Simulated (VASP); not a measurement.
# AlN in VASP: a series of runs, part 2 of 2

VASP 6.6.1. Earlier steps stand in the parts before.

**3. Single point, PBEsol**

INCAR reads:

```
PREC = Accurate ; ENCUT = 520
EDIFF = 1E-7 ; ISMEAR = 0
SIGMA = 0.02 ; LREAL = F
LASPH = T ; NELM = 60
ALGO = Fast ; ISIF = 2
LWAVE = F ; LCHARG = F
LDIPOL = T ; IDIPOL = 3
DIPOL = 0.5 0.5 0.378 ; GGA = PS
NBANDS = 11
```

KPOINTS reads:

```
regular mesh
0
Gamma
  9 9 1
```

POSCAR reads:

```
AlN
1.0
    3.1136952740      0.0000002875      0.0000000000
   -1.5568478860      2.6965390632      0.0000000000
    0.0000000000      0.0000000000     23.8000000000
Al N
1 1
Direct
    0.3333333333      0.6666666667      0.3781512605
    0.6666666667      0.3333333333      0.3781512605
```

Potentials or basis: VASP PAW PBE potentials, release 64 (Al, N).

Command:

```console
$ cat potpaw_PBE.64/Al/POTCAR potpaw_PBE.64/N/POTCAR > POTCAR
$ mpirun -np 1 vasp_std > vasp.out
```

OUTCAR:

```text
PREC = Accurate
   ENCUT = 520
   EDIFF = 1E-7
   ISMEAR = 0
   LREAL = F
   LASPH = T
   NELM = 60
   ISIF = 2
   GGA = PS

 ion  position               nearest neighbor table
   1  0.333  0.667  0.378-   2 1.80   2 1.80   2 1.80
   2  0.667  0.333  0.378-   1 1.80   1 1.80   1 1.80

  LATTYP: Found a hexagonal cell.
 ALAT       =     3.1136952740
 C/A-ratio  =     7.6436510017

  Lattice vectors:

 A1 = (   3.1136952740,   0.0000002875,   0.0000000000)
 A2 = (  -1.5568478860,   2.6965390632,   0.0000000000)
 A3 = (   0.0000000000,   0.0000000000,  23.8000000000)

Analysis of symmetry for initial positions (statically):
=====================================================================
 Subroutine PRICEL returns:
 Original cell was already a primitive cell.

 Routine SETGRP: Setting up the symmetry group for a
 hexagonal supercell.

 Subroutine GETGRP returns: Found 12 space group operations
 (whereof  6 operations were pure point group operations)
 out of a pool of 24 trial point group operations.

The static configuration has the point symmetry C_3v.
 The point group associated with its full space group is D_3h.

Analysis of symmetry for dynamics (positions and initial velocities):
=====================================================================
 Subroutine PRICEL returns:
 Original cell was already a primitive cell.

 Routine SETGRP: Setting up the symmetry group for a
 hexagonal supercell.

 Subroutine GETGRP returns: Found 12 space group operations
 (whereof  6 operations were pure point group operations)
 out of a pool of 24 trial point group operations.

The dynamic configuration has the point symmetry C_3v.
 The point group associated with its full space group is D_3h.

 Subroutine INISYM returns: Found 12 space group operations
 (whereof  6 operations are pure point group operations),
 and found     1 'primitive' translations

----------------------------------------------------------------------------------------

                                     Primitive cell

  volume of cell :     199.8296

  direct lattice vectors                    reciprocal lattice vectors
     3.113695274  0.000000288  0.000000000     0.321161790  0.185422885  0.000000000
    -1.556847886  2.696539063  0.000000000    -0.000000034  0.370845711  0.000000000
     0.000000000  0.000000000 23.800000000     0.000000000  0.000000000  0.042016807

  length of vectors
     3.113695274  3.113695274 23.800000000     0.370845711  0.370845711  0.042016807

  position of ions in fractional coordinates (direct lattice)
     0.333333333  0.666666667  0.378151260
     0.666666667  0.333333333  0.378151260

  ion indices of the primitive-cell ions
   primitive index   ion index
                 1           1
                 2           2

----------------------------------------------------------------------------------------

 KPOINTS: regular mesh

Automatic generation of k-mesh.
 Grid dimensions read from file:
 generate k-points for:    9    9    1

 Generating k-lattice:

  Cartesian coordinates                     Fractional coordinates (reciprocal lattice)
     0.035684643  0.020602543  0.000000000     0.111111111  0.000000000  0.000000000
    -0.000000004  0.041205079  0.000000000    -0.000000000  0.111111111  0.000000000
     0.000000000  0.000000000  0.042016807     0.000000000  0.000000000  1.000000000
[... 34 lines left out ...]
 SYSTEM =  unknown system
   PREC   = accura    normal or accurate (medium, high low for compatibility)
   ISTART =      0    job   : 0-new  1-cont  2-samecut
   ICHARG =      2    charge: 1-file 2-atom 10-const
   ISPIN  =      1    spin polarized calculation?
   LNONCOLLINEAR =      F non collinear calculations
   LSORBIT =      F    spin-orbit coupling
   LASPH  =      T    aspherical Exc in radial PAW
   ENCUT  =  520.0 eV  38.22 Ry    6.18 a.u.   5.79  5.79 44.25*2*pi/ulx,y,z
   NELM   =     60;   NELMIN=  2; NELMDL= -5     # of ELM steps
   EDIFF  = 0.1E-06   stopping-criterion for ELM
   LREAL  =      F    real-space projection
   EDIFFG = 0.1E-05   stopping-criterion for IOM
   NSW    =      0    number of steps for IOM
   IBRION =     -1    ionic relax: 0-MD 1-quasi-New 2-CG
   NFREE  =      0    steps in history (QN), initial steepest desc. (CG)
   ISIF   =      2    stress and relaxation
   ISYM   =      2    0-nonsym 1-usesym 2-fastsym
   POTIM  = 0.5000    time-step for ionic-motion
   TEBEG  =    0.0;   TEEND  =   0.0 temperature during run
   PSTRESS=    0.0 pullay stress
   NELECT =       8.0000    total number of electrons
   NUPDOWN=      -1.0000    fix difference up-down
   EMIN   =  10.00;   EMAX   =-10.00  energy-range for DOS
   EFERMI =   0.00;   METHOD = LEGACY
   ISMEAR =     0;   SIGMA  =   0.02  broadening in eV -4-tet -1-fermi 0-gaus
   EFERMI_NEDOS =   21; number of points for ismear=-14 and -15
   IALGO  =     68    algorithm
   IMIX   =      4    mixing-type and parameters
     AMIX     =   0.40;   BMIX     =  1.00
     AMIX_MAG =   1.60;   BMIX_MAG =  1.00
  volume/ion in A,a.u.               =      99.91       674.26
  Fermi-wavevector in a.u.,A,eV,Ry     =   0.560039  1.058320  4.267380  0.313644
  Thomas-Fermi vector in A             =   1.595743
   LORBIT       =      0    0 simple, 1 ext, 2 COOP (PROOUT), +10 PAW based schemes
   GGA     = PS    functional components
   LHFCALC =     F    Hartree Fock is set to
   AEXX    =    0.0000 exact exchange contribution
   IVDW    =     0    specifies the selected vdW correction
   LEPSILON=     F    determine dielectric tensor
   LRPA    =     F    only Hartree local field effects (RPA)
 non-spin polarized calculation
 RMM-DIIS sequential band-by-band and
 Gauss-broadening in eV      SIGMA  =   0.02
  energy-cutoff  :      520.00
  volume of cell :      199.83
 maximum number of plane-waves:      5407
 NGX is ok and might be reduce to    24
   NGX = 11   NGY = 11   NGZ = 89

 dipolmoment           0.000000      0.000000     -0.000000 electrons x Angstroem

 number of electron       7.9999998 magnetization

 dipolmoment           0.000000      0.000000      0.000000 electrons x Angstroem

 Free energy of the ion-electron system (eV)
  ---------------------------------------------------
  ext. energy  EPLUGINS =         0.00000000
  ---------------------------------------------------
  free energy    TOTEN  =       -14.45398295 eV

  energy without entropy =      -14.45398295  energy(sigma->0) =      -14.45398295

 E-fermi :  -4.1227     XC(G=0):  -1.7571

 val. band max:       -4.2221183086   @ k =   0.3333   0.3333   0.0000
 cond. band min:      -1.2405766256   @ k =   0.0000   0.0000   0.0000
 fundamental gap:      2.9815416830
 Fermi energy:        -4.1227142908

 k-point     1 :       0.0000    0.0000    0.0000
  band No.  band energies     occupation
      1     -17.8849      2.00000
      2      -6.5229      2.00000
      3      -4.9135      2.00000
      4      -4.9134      2.00000
      5      -1.2406      0.00000
      6       0.8000      0.00000
      7       1.2038      0.00000
      8       1.7170      0.00000
      9       1.7882      0.00000
     10       2.9137      0.00000
     11       3.0387      0.00000
[... 141 lines left out ...]
 k-point    12 :       0.3333    0.3333    0.0000
  band No.  band energies     occupation
      1     -16.2541      2.00000
      2      -8.0548      2.00000
      3      -7.8792      2.00000
      4      -4.2221      2.00000
      5       1.8188      0.00000
      6       3.9420      0.00000
      7       4.0449      0.00000
      8       4.9234      0.00000
      9       6.5739      0.00000
     10       7.4650      0.00000
     11       7.8910      0.00000

------------------------ aborting loop because EDIFF is reached ----------------------------------------

 vacuum level on the upper side and lower side of the slab       (xc-potential included)        -0.014        -0.014

  FORCE on cell =-STRESS in cart. coord.  units (eV):
  Direction    XX          YY          ZZ          XY          YZ          ZX
  --------------------------------------------------------------------------------------
  -------------------------------------------------------------------------------------
  Total        0.0343525      0.0343525     -0.0113695     -0.0000000      0.0000000      0.0000000
  in kB        0.2754283      0.2754283     -0.0911572     -0.0000000      0.0000000      0.0000000
  external PRESSURE =       0.1532332 kB  Pullay stress =       0.0000000 kB

 VOLUME and BASIS-vectors are now :
 -----------------------------------------------------------------------------
  energy-cutoff  :      520.00
  volume of cell :      199.83
      direct lattice vectors                 reciprocal lattice vectors
     3.113695274  0.000000288  0.000000000     0.321161790  0.185422885  0.000000000
    -1.556847886  2.696539063  0.000000000    -0.000000034  0.370845711  0.000000000
     0.000000000  0.000000000 23.800000000     0.000000000  0.000000000  0.042016807

 POSITION                                       TOTAL-FORCE (eV/Angst)
 -----------------------------------------------------------------------------------
     -0.00000      1.79769      9.00000         0.000000     -0.000000     -0.000000
      1.55685      0.89885      9.00000        -0.000000      0.000000      0.000000
 -----------------------------------------------------------------------------------
    total drift:                               -0.000001      0.000001     -0.000020

  FREE ENERGIE OF THE ION-ELECTRON SYSTEM (eV)
  ---------------------------------------------------
  free  energy   TOTEN  =       -14.4539829456 eV

  energy  without entropy=      -14.4539829456  energy(sigma->0) =      -14.45398295

 vacuum level on the upper side and lower side of the slab         1.177         1.177
```

OSZICAR:

```text
N       E                     dE             d eps       ncg     rms          rms(c)
DAV:   1     0.597536801761E+02    0.59754E+02   -0.24880E+03   272   0.463E+02
DAV:   2    -0.781275047546E+01   -0.67566E+02   -0.57846E+02   417   0.100E+02
DAV:   3    -0.180673251883E+02   -0.10255E+02   -0.10243E+02   354   0.537E+01
[... 15 lines left out ...]
RMM:  19    -0.144539787688E+02   -0.18723E-04   -0.22691E-06   393   0.717E-03    0.192E-03
RMM:  20    -0.144539816602E+02   -0.28914E-05   -0.31031E-07   352   0.309E-03    0.120E-03
RMM:  21    -0.144539827193E+02   -0.10591E-05   -0.23479E-07   359   0.265E-03    0.763E-04
RMM:  22    -0.144539828635E+02   -0.14421E-06   -0.32627E-08   329   0.145E-03    0.256E-04
RMM:  23    -0.144539829456E+02   -0.82079E-07   -0.35797E-09   311   0.414E-04
   1 F= -.14453983E+02 E0= -.14453983E+02  d E =-.520797E-14
```

stdout:

```text
POSCAR found type information on POSCAR AlN
 POSCAR found :  2 types and       2 ions
 scaLAPACK will be used
 -----------------------------------------------------------------------------
|                                                                             |
|                                                                             |
|     You enforced a specific xc type in the INCAR file but a different       |
|     I HOPE YOU KNOW WHAT YOU ARE DOING!                                     |
|                                                                             |
 -----------------------------------------------------------------------------

 LDA part: xc-table for (Slater+PW92), standard interpolation
 POSCAR, INCAR and KPOINTS ok, starting setup
 FFT: planning ... GRIDC
 FFT: planning ... GRID_SOFT
 FFT: planning ... GRID
 WAVECAR not read
 entering main loop
```

It took 40 s on 1 thread of Intel Xeon 6975P-C (Granite Rapids), shared host; peak memory 0.3 GiB.

What came out:

```yaml
Free_energy: -14.4540 eV
Band_gap_on_the_k_mesh: 2.98 eV, indirect (least direct gap 3.67 eV)
```

Levels at points of the mesh, in eV from the valence-band top:
```
           k point  band 1  band 2  band 3  band 4  band 5  band 6  band 7  band 8
(0.00, 0.00, 0.00)  -13.66   -2.30   -0.69   -0.69    2.98    5.02    5.43    5.94
```

Caveat: the PAW data sets were made with another functional, which shifts forces and pressure a little. A hybrid or GW would open this gap; PBEsol tends to underestimate it.
